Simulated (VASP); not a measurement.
Runs of VASP 6.6.1 on Cu5C2. The cell holds a slab with vacuum, 7 atoms: a = 2.556 Å, b = 2.556 Å, c = 24.248 Å, α = 90.00°, β = 90.00°, γ = 120.00°. The cell was built by a generator and needn't be a form met in nature.

```tsv
level	gap on the mesh (eV)	largest force (eV/Å)
rev-vdW-DF2	none	(b)
optB86b-vdW	none	0.22
vdW-DF	none	(a)
optB88-vdW	none	0.17
vdW-DF2	none	0.48
```

Alike in all rows: task single point; potentials or basis VASP PAW PBE potentials, release 64 (Cu, C); no spin polarisation; cell as given; k mesh 12 × 12 × 1; cutoff (eV) 520; smearing fermi-dirac 0.05 eV.

Problem. Estimate the missing entries.

Solution. (a) 0.30; (b) 0.21.

Caveats: the PAW data sets were made with another functional, which shifts forces and pressure a little.

A gap of «none» marks a metal or a gap under the smearing width.

Time and hardware: 5 timed runs behind this (inputs of 7 atoms) took 4.4 to 5.1 min of wall time each (median 4.6 min), on one MPI rank of Intel Xeon 6975P-C (Granite Rapids). The hosts were shared, so the times are rough.
